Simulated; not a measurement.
Relaxing osmium (bcc)

The calculation used DFT, PBE, plane waves (420 eV) with PAW, scalar-relativistic.

k-point mesh 14×14×14, Fermi-Dirac smearing 0.1 eV, no spin polarisation. Cell and atoms relax.

Starting structure:

```xyz
1
Lattice="-1.5180 1.5180 1.5180 1.5180 -1.5180 1.5180 1.5180 1.5180 -1.5180" Properties=species:S:1:pos:R:3 pbc="T T T"
Os    0.0000    0.0000    0.0000
```

What cell does the relaxation end in?

Im-3m with a = 3.093 Å; 14.79 Å³ per atom against 13.99 at the start (5.7 %).

How much energy does the relaxation gain?

52.2 meV per atom.

The PBE relaxation behind this took 7.7 s on one thread of Intel Xeon Platinum 8259CL (Skylake/Cascade Lake). The host was shared, and the program was a development build.
